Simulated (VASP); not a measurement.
# GaN, bands with their orbital characters: which settings are enough?

GaN, P6_3mc (no. 186), 4 atoms in the cell. PBEsol, projected bands; PAW potentials Ga_d, N (PBE set). VASP 6.6.1.

Wanted: smallest gap over path and mesh within 0.01 eV; orbital make-up of the valence top within 0.02; orbital make-up of the conduction bottom within 0.02.

POSCAR:
```
GaN
1.0
    3.1800000000      0.0000000000      0.0000000000
   -1.5900000000      2.7539607840      0.0000000000
    0.0000000000      0.0000000000      5.1660000000
Ga N
2 2
Direct
    0.6666666667      0.3333333333      0.5000000000
    0.3333333333      0.6666666667      0.0000000000
    0.6666666667      0.3333333333      0.8750000000
    0.3333333333      0.6666666667      0.3750000000
```

The series start from Cutoff ENCUT (eV): 500; k mesh: 7 × 7 × 4; PREC: Accurate; Solver at the extra k points: default. Each series keeps the choices made before it, and each single choice may use up half of a tolerance.

## Cutoff ENCUT (eV)

| Cutoff ENCUT (eV) | Smallest gap over path and mesh (eV) | Orbital make-up of the valence top, largest deviation | Orbital make-up of the conduction bottom, largest deviation | Time (s) |
|---|---|---|---|---|
| 250 | 1.459 | 0.032 | 0.002 | 5.4 |
| 300 | 1.807 | 0.020 | 0.000 | 7.3 |
| 350 | 1.892 | 0.011 | 0.002 | 8.4 |
| 400 | 1.917 | 0.002 | 0.001 | 13 |
| 500 | 1.926 | 0.001 | 0.001 | 15 |
| 600 | 1.926 | 0.001 | 0.000 | 22 |
| 750 (reference) | 1.928 | 0.000 | 0.000 | 25 |

## k mesh

| k mesh | Smallest gap over path and mesh (eV) | Orbital make-up of the valence top, largest deviation | Orbital make-up of the conduction bottom, largest deviation | Time (s) |
|---|---|---|---|---|
| 3 × 3 × 2 | 1.887 | 0.000 | 0.002 | 15 |
| 4 × 4 × 3 | 1.914 | 0.000 | 0.000 | 12 |
| 6 × 6 × 3 | 1.925 | 0.000 | 0.000 | 14 |
| 7 × 7 × 4 | 1.926 | 0.000 | 0.000 | 15 |
| 9 × 9 × 5 | 1.926 | 0.000 | 0.000 | 16 |
| 11 × 11 × 6 | 1.926 | 0.000 | 0.000 | 20 |
| 14 × 14 × 8 (reference) | 1.926 | 0.000 | 0.000 | 31 |

## PREC

| PREC | Smallest gap over path and mesh (eV) | Orbital make-up of the valence top, largest deviation | Orbital make-up of the conduction bottom, largest deviation | Time (s) |
|---|---|---|---|---|
| Accurate | 1.925 | 0.000 | 0.000 | 14 |
| Normal | 1.924 | 0.000 | 0.000 | 8.1 |
| Single | 1.925 | 0.000 | 0.000 | 13 |

## Solver at the extra k points

| Solver at the extra k points | Smallest gap over path and mesh (eV) | Orbital make-up of the valence top, largest deviation | Orbital make-up of the conduction bottom, largest deviation | Time (s) |
|---|---|---|---|---|
| default | 1.924 | 0.000 | 0.000 | 8.1 |
| KPOINTS_OPT_MODE 2 | 1.924 | 0.000 | 0.000 | 80 |
| KPOINTS_OPT_NKBATCH 48 | 1.924 | 0.000 | 0.000 | 7.6 |
| KPOINTS_OPT_NKBATCH 4 | 1.924 | 0.000 | 0.000 | 7.5 |

## Question

The rows run from the loosest to the tightest (no order: PREC, solver at the extra k points). For each series: choose the loosest value from which every tighter one stays within half of the tolerance; where there is no order, keep the first row unless others stay within half of the tolerance and take at least 30 % less time, and then take the fastest.

## Answer

- Cutoff ENCUT (eV): 500
- k mesh: 6 × 6 × 3
- PREC: Normal
- Solver at the extra k points: default

## All choices together

| Input | Smallest gap over path and mesh (eV) | Orbital make-up of the valence top, largest deviation | Orbital make-up of the conduction bottom, largest deviation | Time (s) |
|---|---|---|---|---|
| program defaults, k points 0.5 per Å apart (naive) | 1.911 | 0.002 | 0.001 | 4.7 |
| chosen settings | 1.924 | 0.001 | 0.001 | 8.1 |
| reference settings throughout | 1.928 | 0.000 | 0.000 | 58 |

The tolerance is met.

## The input

INCAR:
```
  PREC = Normal
  ENCUT = 500
  EDIFF = 1E-6
  ISMEAR = 0
  SIGMA = 0.02
  LASPH = True
  LREAL = False
  ALGO = Normal
  NELM = 120
  LWAVE = False
  LCHARG = False
  NBANDS = 26
  KPAR = 4
  GGA = PS
  LORBIT = 11
```

KPOINTS:
```
Automatic mesh
0
Gamma
  6 6 3
  0 0 0
```

KPOINTS_OPT:
```
path GMKGALHA,LM,KH
10
line-mode
reciprocal
 0.0000000000  0.0000000000  0.0000000000  G
 0.5000000000  0.0000000000  0.0000000000  M

 0.5000000000  0.0000000000  0.0000000000  M
 0.3333333333  0.3333333333  0.0000000000  K

 0.3333333333  0.3333333333  0.0000000000  K
 0.0000000000  0.0000000000  0.0000000000  G

 0.0000000000  0.0000000000  0.0000000000  G
 0.0000000000  0.0000000000  0.5000000000  A

 0.0000000000  0.0000000000  0.5000000000  A
 0.5000000000  0.0000000000  0.5000000000  L

 0.5000000000  0.0000000000  0.5000000000  L
 0.3333333333  0.3333333333  0.5000000000  H

 0.3333333333  0.3333333333  0.5000000000  H
 0.0000000000  0.0000000000  0.5000000000  A

 0.5000000000  0.0000000000  0.5000000000  L
 0.5000000000  0.0000000000  0.0000000000  M

 0.3333333333  0.3333333333  0.0000000000  K
 0.3333333333  0.3333333333  0.5000000000  H
```

Commands:
```
cat potpaw_PBE.64/Ga_d/POTCAR potpaw_PBE.64/N/POTCAR > POTCAR
mpirun -np 4 vasp_std > vasp.out
```

The chosen input took VASP 6.6.1 8.1 s on 4 cores (AMD EPYC 9R45 (Zen 5)), a shared host.

## An input that fails: the extra k points are switched off

It ends without the result that was asked for.

Changes against the starting input:
```
+ LKPOINTS_OPT = False
```
